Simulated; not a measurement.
## Re: settings compared

Launch command:

```bash
dft run input.yaml --threads 1 --pin off --max-ram 2560MiB --backend cpu --events-out ev --progress --plain --runs-dir out
```

input.yaml:

```yaml
crystal:
  lattice:
    - [0.0, 1.970472, 1.970472]
    - [1.970472, 0.0, 1.970472]
    - [1.970472, 1.970472, 0.0]
  atoms:
    - { symbol: Re, position: [0.0, 0.0, 0.0] }
  symmetry: { tolerance: 0.0003 }
kpoints:
  mp_grid: { grid: [8, 8, 8], shift: [0, 0, 0] }
magnetization:
  spin_polarized: false
scf:
  occupations: { method: fermi_dirac, width: 0.0116 }
hamiltonian:
  pseudopotentials: { kind: paw }
  xc: pbesol
basis:
  ecutwfc: 420
output:
  forces: true
  stress: true
  eigenvalues: true
```

Origin of the cell: a known structure type with other elements, at an estimated volume, so it need not be a known compound.

Output of this run (shortened):

```
SCF iter   1: F=—  HF=-10737.115690 eV  Δρ=5.27e-3  dr2=2.15e-3
SCF iter   2: F=—  HF=-10737.115820 eV  Δρ=2.46e-3  dr2=3.92e-4  defer=7
SCF iter   3: F=—  HF=-10737.115900 eV  Δρ=2.84e-4  dr2=3.47e-6  defer=7
SCF iter   4: F=—  HF=-10737.115899 eV  Δρ=6.94e-5  dr2=1.84e-7  defer=7
SCF iter   5: F=-10737.115899 eV  HF=-10737.115899 eV  Δρ=1.11e-5  dr2=1.00e-8  defer=7
SCF iter   6: F=-10737.115899 eV  HF=-10737.115899 eV  Δρ=3.00e-6  dr2=5.75e-10
SCF 1 converged in 6 iterations: F = -10737.115899 eV  dr2 = 5.75e-10
SCF converged after 6 iterations
Free energy (F): -10737.115899 eV
Harris-Foulkes:  -10737.115899 eV  (|F-HF|=4.31e-10)
Internal energy: -10737.114775 eV  (E = F + TS)
E sigma→0 (E₀):  -10737.115337 eV
Entropy (-TS):   -0.001124 eV (-1.124 meV/atom)
Fermi energy:    23.195459 eV
--- Per-component energies (eV) ---
  E_band       = -89.030139
  E_kinetic    = 539.056250
  E_local      = -792.283872  (includes V_loc(G=0)·N_el)
  E_nonlocal   = 51.007252
  E_hartree    = 280.785103
  E_xc         = -400.456174
  E_vxc        = -303.035487  (∫ρ·V_xc dr)
  E_paw        = -8530.808153  (= ΣΔE_a)
  E_vpaw       = -145.343774  (= ΣTr[D̂ρ^β])
  E_aug_tail   = -0.000070  (compensation charges beyond the density's cutoff)
  E_ewald      = -1884.648373
  E_core_change = 0.233262  (= ΣΔE_core)
  E_smearing   = -0.001124  (= −TS)
  Σ components = -10737.115899   (vs F -10737.115899, Δ=0.00e0)
--- Forces (eV/Å), atoms counted from 1 ---
  atom   1  Re    -0.000000    -0.000000     0.000000
  max |Σ_I F_I| component: 0.0 eV/Å
--- Stress (GPa, compression-positive) ---
      -16.790682       0.000000       0.000000
        0.000000     -16.790682      -0.000000
        0.000000       0.000000     -16.790682
  P = ⅓ Tr σ = -16.7907 GPa (-167.907 kbar)
```

The same input was run again with these changes:

1. `scf.convergence.dr2_threshold` default → 1.0e-08; `basis.ecutwfc` 420 → "18.4 Ry"
2. `basis.ecutwfc` 420 → "33.1 Ry"
3. `scf.occupations.width` 0.0116 → default; `scf.occupations.method` fermi_dirac → tetrahedron; `hamiltonian.hubbard` default → { sites: [{ species: Re, l: d, u_eff: 2.0 }], double_counting: amf }
4. `magnetization.spin_polarized` misspelt as spin_polarize; `scf.max_iter` default → 100; typed moments: none

```json
{"run": "base", "end": "converged", "SCF iterations": "6", "P (GPa)": "-16.79", "max force component (eV/Å)": "0.000", "gap on mesh (eV)": "none", "moment (μB)": "–", "ΔE(σ→0) (meV/atom)": "0"}
{"run": "1", "end": "converged", "SCF iterations": "6", "P (GPa)": "-8.99", "max force component (eV/Å)": "0.000", "gap on mesh (eV)": "none", "moment (μB)": "–", "ΔE(σ→0) (meV/atom)": "975.50"}
{"run": "2", "end": "converged", "SCF iterations": "6", "P (GPa)": "-16.80", "max force component (eV/Å)": "0.000", "gap on mesh (eV)": "none", "moment (μB)": "–", "ΔE(σ→0) (meV/atom)": "-1.22"}
{"run": "3", "end": "converged", "SCF iterations": "6", "P (GPa)": "-15.51", "max force component (eV/Å)": "0.000", "gap on mesh (eV)": "none", "moment (μB)": "–", "ΔE(σ→0) (meV/atom)": "–"}
{"run": "4", "end": "input refused", "SCF iterations": "0", "P (GPa)": "–", "max force component (eV/Å)": "–", "gap on mesh (eV)": "–", "moment (μB)": "–", "ΔE(σ→0) (meV/atom)": "–"}
```

Energies are compared only where functional, datasets, charge and starting cell are the same.

Not properties of the system: run 1 (too coarse or loose: `basis.ecutwfc` = "18.4 Ry").

Caveats of the base run: no moments, though an odd count or open d shells may carry them; no spin-orbit coupling, though heavy elements are present; the k mesh is coarse if the cell is a metal.

Run 1: the cutoff lies below the datasets' advice.
Run 3: forces and stress under tetrahedra may miss the slope of the energy.

Timing: 4 of the runs behind this needed 0.3 to 0.75 s of wall time each, on one thread of Intel Xeon 6975P-C (Granite Rapids). The hosts were shared, so the times are rough. The program was a development build.
